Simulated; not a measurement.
Level of theory: DFT PBE, scalar-relativistic, plane waves, PAW. Settings: cutoff 420 eV, Γ-centred meshes spaced at most about 0.3 Å⁻¹, and about 0.25 Å⁻¹ or finer for metals (2π included), Gaussian smearing. No spin polarisation.

All energies are static (0 K, no zero-point motion).

Two forms of Zr2NbN3 were relaxed alike.

A.

Space group P4/mmm (No. 123). a = 3.152 Å, b = 3.152 Å, c = 9.044 Å, α = 90.00°, β = 90.00°, γ = 90.00°
```csv
atom,site,symmetry,x,y,z
Zr,2h,4mm,0.5000,0.5000,0.7118
Nb,1a,4/mmm,0.0000,0.0000,0.0000
N,2g,4mm,0.0000,0.0000,0.7720
N,1d,4/mmm,0.5000,0.5000,0.5000
```

B.

Space group P6/mmm (No. 191). a = 5.410 Å, b = 5.410 Å, c = 3.061 Å, α = 90.00°, β = 90.00°, γ = 120.00°
| atom | site | symmetry | x | y | z |
| --- | --- | --- | --- | --- | --- |
| Zr | 2c | -6m2 | 0.3333 | 0.6667 | 0.0000 |
| Nb | 1b | 6/mmm | 0.0000 | 0.0000 | 0.5000 |
| N | 3g | mmm | 0.5000 | 0.0000 | 0.5000 |

Problem. Which would you expect to be lower, and how large is the difference?

Solution. B is lower, by 135 meV/atom. A has space group P4/mmm (No. 123), 15.0 Å³/atom and no gap on its mesh; B has space group P6/mmm (No. 191), 12.9 Å³/atom and no gap. Counting N atoms around Nb and Zr (those within 1.25 times the shortest such distance or 1.15 times the sum of covalent radii; a plus sign parts nearer from farther groups), A has Zr 1+4, Nb 2 and B has Zr 6, Nb 6. The denser one is the lower, and pressure would at first widen the difference. Both come from invented guesses. The lowest form computed isn't among them: it has space group P-4m2 (No. 115), 13.5 Å³/atom and lies 96 meV/atom below the best shown.

Cells relaxed within their symmetry can be saddle points. Some structure types and database cells were kept out of the candidates from the start, so a known form may be missing.
